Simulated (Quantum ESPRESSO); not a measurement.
# SiC (Fm-3m) in Quantum ESPRESSO: convergence with density cutoff

Aim: find how far density cutoff must go before the results for SiC settle, at PBEsol. This setting moves, with any that are tied to it; all else stays.

Program: Quantum ESPRESSO 7.5. These are calculated values, not measurements. Logs are shortened: lines on timing, memory, paths and dates and some standing lists are left out, and cuts for length are marked.

## (1) Starting point

It takes space group Fm-3m (No. 225, cubic). The conventional cell has a = 4.835 Å, b = 4.835 Å, c = 4.835 Å, α = 90.00°, β = 90.00°, γ = 90.00°. Si (site symmetry m-3m) has 6 C at 2.42 Å as nearest neighbours. C (site symmetry m-3m) has 6 Si at 2.42 Å as nearest neighbours.

The cell was built by a generator and needn't be a form met in nature.

## (2) With density cutoff 180 Ry

pw.in

```
&CONTROL
  calculation = 'scf'
  prefix = 'pwscf'
  outdir = './tmp'
  pseudo_dir = './pseudo'
  tprnfor = .true.
  tstress = .true.
  disk_io = 'nowf'
/
&SYSTEM
  ibrav = 0
  nat = 2
  ntyp = 2
  ecutwfc = 45
  ecutrho = 180
  nbnd = 9
  occupations = 'smearing'
  smearing = 'gaussian'
  degauss = 0.00367493
/
&ELECTRONS
  conv_thr = 4d-10
  electron_maxstep = 120
  mixing_beta = 0.5
/
ATOMIC_SPECIES
Si    28.0850 si_pbesol_v1.uspp.F.UPF
C     12.0110 c_pbesol_v1.2.uspp.F.UPF
CELL_PARAMETERS angstrom
   0.0000000000    2.4175119100    2.4175119100
   2.4175119100    0.0000000000    2.4175119100
   2.4175119100    2.4175119100    0.0000000000
ATOMIC_POSITIONS crystal
Si     0.0000000000    0.0000000000    0.0000000000
C      0.5000000000    0.5000000000    0.5000000000
K_POINTS automatic
10 10 10 0 0 0
```

Potentials or basis: GBRV 1.5 PBEsol.

Run with:

```console
$ OMP_NUM_THREADS=1 pw.x -in pw.in > pw.out
```

Run time: 7.5 s. Hardware: 1 thread of Arm Neoverse V2, shared host; peak memory 0.05 GiB.

What came out:

| Quantity | Value |
| --- | --- |
| Free energy | -282.9053 eV |
| Pressure | -41.3 GPa |
| Band gap on the k mesh | none (metal or under the smearing width) |

## (3) With density cutoff 225 Ry

pw.in: that of step 2 with these lines changed.

```diff
@@ -14,3 +14,3 @@
   ecutwfc = 45
-  ecutrho = 180
+  ecutrho = 225
   nbnd = 9
```

Potentials or basis: GBRV 1.5 PBEsol.

Run with:

```console
$ OMP_NUM_THREADS=1 pw.x -in pw.in > pw.out
```

Wall time 7.7 s (1 thread of Arm Neoverse V2, shared host); peak memory 0.07 GiB.

Results:

```
Free energy            : -282.9054 eV
Pressure               : -41.3 GPa
Band gap on the k mesh : none (metal or under the smearing width)
```

## (4) With density cutoff 270 Ry

pw.in: that of step 3 with these lines changed.

```diff
@@ -14,3 +14,3 @@
   ecutwfc = 45
-  ecutrho = 225
+  ecutrho = 270
   nbnd = 9
```

Run with:

```console
$ OMP_NUM_THREADS=1 pw.x -in pw.in > pw.out
```

Wall time 8.3 s (1 thread of Arm Neoverse V2, shared host); peak memory 0.09 GiB.

Results:

| Item | Value |
| --- | --- |
| Free energy | -282.9054 eV |
| Pressure | -41.3 GPa |
| Band gap on the k mesh | none (metal or under the smearing width) |

## (5) With density cutoff 315 Ry

pw.in: that of step 4 with these lines changed.

```diff
@@ -14,3 +14,3 @@
   ecutwfc = 45
-  ecutrho = 270
+  ecutrho = 315
   nbnd = 9
```

Run with:

```console
$ OMP_NUM_THREADS=1 pw.x -in pw.in > pw.out
```

It took 8.9 s on 1 thread of Arm Neoverse V2, shared host; peak memory 0.1 GiB.

What came out:

```yaml
Free_energy: -282.9054 eV
Pressure: -41.3 GPa
Band_gap_on_the_k_mesh: none (metal or under the smearing width)
```

## (6) With density cutoff 360 Ry

pw.in: that of step 5 with these lines changed.

```diff
@@ -14,3 +14,3 @@
   ecutwfc = 45
-  ecutrho = 315
+  ecutrho = 360
   nbnd = 9
```

Potentials or basis: GBRV 1.5 PBEsol.

Run with:

```console
$ OMP_NUM_THREADS=1 pw.x -in pw.in > pw.out
```

Wall time 9.2 s (1 thread of Arm Neoverse V2, shared host); peak memory 0.12 GiB.

The run converged. Its results:

| Quantity | Value |
| --- | --- |
| Free energy | -282.9053 eV |
| Pressure | -41.3 GPa |
| Band gap on the k mesh | none (metal or under the smearing width) |

## (7) With density cutoff 450 Ry

pw.in: that of step 6 with these lines changed.

```diff
@@ -14,3 +14,3 @@
   ecutwfc = 45
-  ecutrho = 360
+  ecutrho = 450
   nbnd = 9
```

Run with:

```console
$ OMP_NUM_THREADS=1 pw.x -in pw.in > pw.out
```

Run time: 10 s. Hardware: 1 thread of Arm Neoverse V2, shared host; peak memory 0.15 GiB.

Results (log left out):

| Item | Value |
| --- | --- |
| Free energy | -282.9053 eV |
| Pressure | -41.3 GPa |
| Band gap on the k mesh | none (metal or under the smearing width) |

## (8) With density cutoff 540 Ry

pw.in: that of step 7 with these lines changed.

```diff
@@ -14,3 +14,3 @@
   ecutwfc = 45
-  ecutrho = 450
+  ecutrho = 540
   nbnd = 9
```

Run with:

```console
$ OMP_NUM_THREADS=1 pw.x -in pw.in > pw.out
```

Run time: 11 s. Hardware: 1 thread of Arm Neoverse V2, shared host; peak memory 0.19 GiB.

Results (log left out):

- Free energy: -282.9053 eV
- Pressure: -41.3 GPa
- Band gap on the k mesh: none (metal or under the smearing width)

## (9) With density cutoff 720 Ry

pw.in: that of step 8 with these lines changed.

```diff
@@ -14,3 +14,3 @@
   ecutwfc = 45
-  ecutrho = 540
+  ecutrho = 720
   nbnd = 9
```

Potentials or basis: GBRV 1.5 PBEsol.

Run with:

```console
$ OMP_NUM_THREADS=1 pw.x -in pw.in > pw.out
```

pw.out:

```text
This program is part of the open-source Quantum ESPRESSO suite
     for quantum simulation of materials; please cite
[... 9 lines left out ...]
     --------------------
     sticks:   dense  smooth     PW     G-vecs:    dense   smooth      PW
     Sum        2065     511    163                62079     7799    1411

     Using Slab Decomposition

     bravais-lattice index     =            0
     lattice parameter (alat)  =       6.4607  a.u.
     unit-cell volume          =     190.6920 (a.u.)^3
     number of atoms/cell      =            2
     number of atomic types    =            2
     number of electrons       =         8.00
     number of Kohn-Sham states=            9
     kinetic-energy cutoff     =      45.0000  Ry
     charge density cutoff     =     720.0000  Ry
     scf convergence threshold =      4.0E-10
     mixing beta               =       0.5000
     number of iterations used =            8  plain     mixing
     Exchange-correlation= SLA  PW   PSX  PSC
                           (   1   4  10   8   0   0   0)

     celldm(1)=   6.460743  celldm(2)=   0.000000  celldm(3)=   0.000000
     celldm(4)=   0.000000  celldm(5)=   0.000000  celldm(6)=   0.000000

     crystal axes: (cart. coord. in units of alat)
               a(1) = (   0.000000   0.707107   0.707107 )
               a(2) = (   0.707107   0.000000   0.707107 )
               a(3) = (   0.707107   0.707107   0.000000 )

     reciprocal axes: (cart. coord. in units 2 pi/alat)
               b(1) = ( -0.707107  0.707107  0.707107 )
               b(2) = (  0.707107 -0.707107  0.707107 )
               b(3) = (  0.707107  0.707107 -0.707107 )

     PseudoPot. # 1 for Si read from file:
     si_pbesol_v1.uspp.F.UPF
     Pseudo is Ultrasoft + core correction, Zval =  4.0
     Generated by new atomic code, or converted to UPF format
     Using radial grid of  899 points,  6 beta functions with:
                l(1) =   0
                l(2) =   0
                l(3) =   1
                l(4) =   1
                l(5) =   2
                l(6) =   2
     Q(r) pseudized with  8 coefficients,  rinner =    0.900   0.900   0.900
                                                       0.900   0.900

     PseudoPot. # 2 for C  read from file:
     c_pbesol_v1.2.uspp.F.UPF
     Pseudo is Ultrasoft + core correction, Zval =  4.0
     Generated by new atomic code, or converted to UPF format
     Using radial grid of  721 points,  4 beta functions with:
                l(1) =   0
                l(2) =   0
                l(3) =   1
                l(4) =   1
     Q(r) pseudized with  8 coefficients,  rinner =    1.100   1.100   1.100

     atomic species   valence    mass     pseudopotential
     Si                4.00    28.08500     Si( 1.00)
     C                 4.00    12.01100     C ( 1.00)

     48 Sym. Ops., with inversion, found

   Cartesian axes

     site n.     atom                  positions (alat units)
         1        Si     tau(   1) = (   0.0000000   0.0000000   0.0000000  )
         2        C      tau(   2) = (   0.7071068   0.7071068   0.7071068  )

     number of k points=    47  Gaussian smearing, width (Ry)=  0.0037
                       cart. coord. in units 2pi/alat
        k(    1) = (   0.0000000   0.0000000   0.0000000), wk =   0.0020000
        k(    2) = (   0.0707107   0.0707107  -0.0707107), wk =   0.0160000
        k(    3) = (   0.1414214   0.1414214  -0.1414214), wk =   0.0160000
        k(    4) = (   0.2121320   0.2121320  -0.2121320), wk =   0.0160000
        k(    5) = (   0.2828427   0.2828427  -0.2828427), wk =   0.0160000
        k(    6) = (  -0.3535534  -0.3535534   0.3535534), wk =   0.0080000
[... 39 lines left out ...]
        k(   46) = (  -0.0707107  -0.3535534   0.6363961), wk =   0.0480000
        k(   47) = (  -0.7071068   0.2828427   0.0000000), wk =   0.0240000

     Dense  grid:    62079 G-vectors     FFT dimensions: (  60,  60,  60)

     Smooth grid:     7799 G-vectors     FFT dimensions: (  27,  27,  27)

     Initial potential from superposition of free atoms

     starting charge       7.9993, renormalised to       8.0000
     Starting wfcs are    8 randomized atomic wfcs +    1 random wfcs

     Self-consistent Calculation

     iteration #  1     ecut=    45.00 Ry     beta= 0.50
     Davidson diagonalization with overlap
     ethr =  1.00E-02,  avg # of iterations =  4.9

     total energy              =     -20.72691439 Ry
     estimated scf accuracy    <       0.18833209 Ry

     iteration #  2     ecut=    45.00 Ry     beta= 0.50
     Davidson diagonalization with overlap
     ethr =  2.35E-03,  avg # of iterations =  1.7
[... 50 lines left out ...]
     total energy              =     -20.79315825 Ry
     estimated scf accuracy    <          9.5E-10 Ry

     iteration # 10     ecut=    45.00 Ry     beta= 0.50
     Davidson diagonalization with overlap
     ethr =  1.19E-11,  avg # of iterations =  2.8

     End of self-consistent calculation

          k = 0.0000 0.0000 0.0000 (   941 PWs)   bands (ev):

    -6.7408   6.5507   6.5507   6.5507   6.7563  14.0037  14.0037  14.0037
    15.1100

          k = 0.0707 0.0707-0.0707 (   950 PWs)   bands (ev):

    -6.5773   4.9487   6.5195   6.5195   7.9949  13.2841  13.2841  13.3803
    15.2340

          k = 0.1414 0.1414-0.1414 (   956 PWs)   bands (ev):
[... 131 lines left out ...]
    -2.9996   0.9952   2.2553   4.1747   4.8762  11.3051  14.6378  14.8430
    15.3313

          k = 0.0000-0.5657 0.5657 (   973 PWs)   bands (ev):

    -2.6321   0.7439   1.1574   4.4272   5.7393  12.3901  13.6776  14.6413
    15.2043

          k =-0.7071 0.0000 0.0000 (   982 PWs)   bands (ev):

    -2.8427   0.7471   3.0097   4.0303   4.0303  10.7726  15.1530  15.1530
    15.5574

          k = 0.2828 0.1414 0.0000 (   960 PWs)   bands (ev):

    -5.6684   2.6893   5.0061   6.2828   8.7906  10.8372  12.5099  13.1784
    14.6834

          k = 0.3536 0.2121-0.0707 (   970 PWs)   bands (ev):

    -4.8965   1.2444   4.4567   6.0373   8.4069  10.9159  11.8794  13.3226
    15.2143

          k =-0.2828-0.4243 0.5657 (   977 PWs)   bands (ev):
[... 41 lines left out ...]
    -2.7541   0.5297   1.8086   3.4943   6.8200  12.4389  12.9171  14.9055
    15.3987

          k = 0.0000-0.4243 0.5657 (   976 PWs)   bands (ev):

    -2.6030  -0.0576   1.7539   3.8578   7.6394  11.4812  13.5885  14.6924
    15.9163

          k =-0.7071 0.1414 0.0000 (   970 PWs)   bands (ev):

    -2.7154   0.9527   1.7263   3.5015   5.7327  11.6662  13.8481  15.3540
    15.3744

          k =-0.1414-0.4243 0.7071 (   974 PWs)   bands (ev):

    -2.9917   0.2508   2.6705   3.0651   8.1448  11.0692  13.5953  14.2553
    16.1208

          k =-0.0707-0.3536 0.6364 (   976 PWs)   bands (ev):

    -2.5546   0.0229   2.3165   2.6707   8.5909  10.6731  14.1409  14.3349
    17.0592

          k =-0.7071 0.2828 0.0000 (   972 PWs)   bands (ev):

    -2.4598   0.6807   1.5524   2.4753   8.0030  11.4817  13.5173  14.8041
    16.1893

     the Fermi energy is     6.4050 ev

!    total energy              =     -20.79315825 Ry
     estimated scf accuracy    <          2.1E-10 Ry
     smearing contrib. (-TS)   =      -0.00009634 Ry
     internal energy E=F+TS    =     -20.79306191 Ry

     The total energy is F=E-TS. E is the sum of the following terms:
     one-electron contribution =       4.82251421 Ry
     hartree contribution      =       1.63623817 Ry
     xc contribution           =      -7.37771930 Ry
     ewald contribution        =     -19.87409499 Ry

     convergence has been achieved in  10 iterations

     Forces acting on atoms (cartesian axes, Ry/au):

     atom    1 type  1   force =     0.00000000    0.00000000    0.00000000
     atom    2 type  2   force =     0.00000000    0.00000000    0.00000000

     Total force =     0.000000     Total SCF correction =     0.000000

     Computing stress (Cartesian axis) and pressure

          total   stress  (Ry/bohr**3)                   (kbar)     P=     -412.95
  -0.00280719   0.00000000  -0.00000000         -412.95        0.00       -0.00
   0.00000000  -0.00280719  -0.00000000            0.00     -412.95       -0.00
  -0.00000000  -0.00000000  -0.00280719           -0.00       -0.00     -412.95

=------------------------------------------------------------------------------=
   JOB DONE.
=------------------------------------------------------------------------------=
```

It took 15 s on 1 thread of Arm Neoverse V2, shared host; peak memory 0.25 GiB.

What came out:

```yaml
Free_energy: -282.9053 eV
Pressure: -41.3 GPa
Band_gap_on_the_k_mesh: none (metal or under the smearing width)
```

## (10) The series at a glance

```
density cutoff  energy less the tightest run, at zero smearing (meV/atom)  SCF cycles  CPU time (s)  peak memory (GiB)
        180 Ry                                                       0.00          10           7.5               0.05
        225 Ry                                                      -0.02          10           7.7               0.07
        270 Ry                                                      -0.02          10           8.3               0.09
        315 Ry                                                      -0.03          10           8.8                0.1
        360 Ry                                                       0.00          10           9.2               0.12
        450 Ry                                                       0.00          10            10               0.15
        540 Ry                                                       0.00          10            11               0.19
        720 Ry                                                       0.00          10            15               0.25
```

Against the tightest run, the energy stays within 1 meV/atom from 180 Ry on. The tightest run that finished is the yardstick and may itself not be fully converged.

Caveats: the pressure on the cell as given is tens of GPa.
